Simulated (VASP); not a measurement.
**YN in VASP: one cell, several levels of theory**

Rocksalt YN is computed at one geometry. Runs: PBE, r2SCAN. The results are then set beside those of the unnamed code for the same cell.

The runs shown are made with VASP 6.6.1. PAW datasets, plane waves. Calculated at 0 K for a non-magnetic cell.

## Step 1: The system as given

The cell comes from an earlier relaxation with r2SCAN in another program.

The symmetry is Fm-3m (No. 225, cubic); conventional cell a = 4.896 Å, 14.67 Å³ an atom. Near Y stand 6 N at 2.45 Å; near N stand 6 Y at 2.45 Å.

Structure file:

```cif
data_structure
_symmetry_space_group_name_H-M 'Fm-3m'
_symmetry_Int_Tables_number 225
_cell_length_a 4.8961
_cell_length_b 4.8961
_cell_length_c 4.8961
_cell_angle_alpha 90.000
_cell_angle_beta 90.000
_cell_angle_gamma 90.000
_cell_volume 117.37
loop_
_atom_site_label
_atom_site_type_symbol
_atom_site_symmetry_multiplicity
_atom_site_Wyckoff_symbol
_atom_site_fract_x
_atom_site_fract_y
_atom_site_fract_z
_atom_site_occupancy
Y1 Y 4 a 0.00000 0.00000 0.00000 1
N1 N 4 b 0.50000 0.00000 0.00000 1
```

## Step 2: PBE at this geometry

INCAR reads:

```
ENCUT = 520.000000
SIGMA = 0.020000
EDIFF = 1.00e-07
GGA = PE
PREC = Accurate
IBRION = -1
ISIF = 2
ISMEAR = -1
NBANDS = 15
NELM = 120
NSW = 0
LASPH = .TRUE.
LCHARG = .FALSE.
LWAVE = .FALSE.
LREAL = .FALSE.
```

KPOINTS reads:

```
KPOINTS created by Atomic Simulation Environment
0
Gamma
10 10 10
0 0 0
```

KPOINTS_OPT reads:

```
special points
7
Reciprocal
0.0000000000 0.0000000000 0.0000000000 1
0.5000000000 0.0000000000 0.5000000000 1
0.6250000000 0.2500000000 0.6250000000 1
0.3750000000 0.3750000000 0.7500000000 1
0.5000000000 0.5000000000 0.5000000000 1
0.5000000000 0.2500000000 0.7500000000 1
0.0000000000 0.5000000000 0.5000000000 1
```

POSCAR reads:

```
Y  N
 1.0000000000000000
     0.0000000000000000    2.4480481426657112    2.4480481426657112
     2.4480481426657112    0.0000000000000000    2.4480481426657112
     2.4480481426657112    2.4480481426657112    0.0000000000000000
 Y   N
   1   1
Cartesian
  0.0000000000000000  0.0000000000000000  0.0000000000000000
  2.4480481426657112  2.4480481426657112  2.4480481426657112
```

Potentials: the recommended PBE PAW datasets, 16 valence electrons in the neutral cell.

Started as:

```bash
mpirun -np 1 vasp_std
```

## Step 3: Single point with r2SCAN

INCAR reads:

```
ENCUT = 520.000000
SIGMA = 0.010000
EDIFF = 1.00e-07
ALGO = Normal
METAGGA = R2SCAN
PREC = Accurate
IBRION = -1
ISIF = 2
ISMEAR = 0
NBANDS = 15
NELM = 120
NSW = 0
LASPH = .TRUE.
LCHARG = .TRUE.
LELF = .TRUE.
LWAVE = .FALSE.
LREAL = .FALSE.
```

KPOINTS is that of step 2.

KPOINTS_OPT is that of step 2.

POSCAR is that of step 2.

What does the calculation give? Wanted: for each run, gap; pressure; the unnamed code: gap; the unnamed code: pressure.

The runs gave:

| level | gap (eV) | pressure (GPa) | unnamed code: gap (eV) | unnamed code: pressure (GPa) |
| --- | --- | --- | --- | --- |
| PBE | 0.20 | 0.81 | 0.20 | 0.98 |
| r2SCAN | 0.60 | 0.01 | 0.58 | -0.04 |

The gap spans 0.20 eV (PBE) to 0.60 eV (r2SCAN). At this one volume the pressure spans 0.0 GPa (r2SCAN) to 0.8 GPa (PBE): PBE wants the largest cell and r2SCAN the smallest. The two programs agree on the gap within 0.02 eV, far less than the spread between functionals. The two codes have different PAW datasets and cutoffs.

Wall times with 2 atoms in the input: PBE single point, 31 s; r2SCAN single point, 1.7 min. They ran on one MPI rank of Intel Xeon Platinum 8488C. This isn't a like-for-like benchmark. The hosts were shared with other jobs.
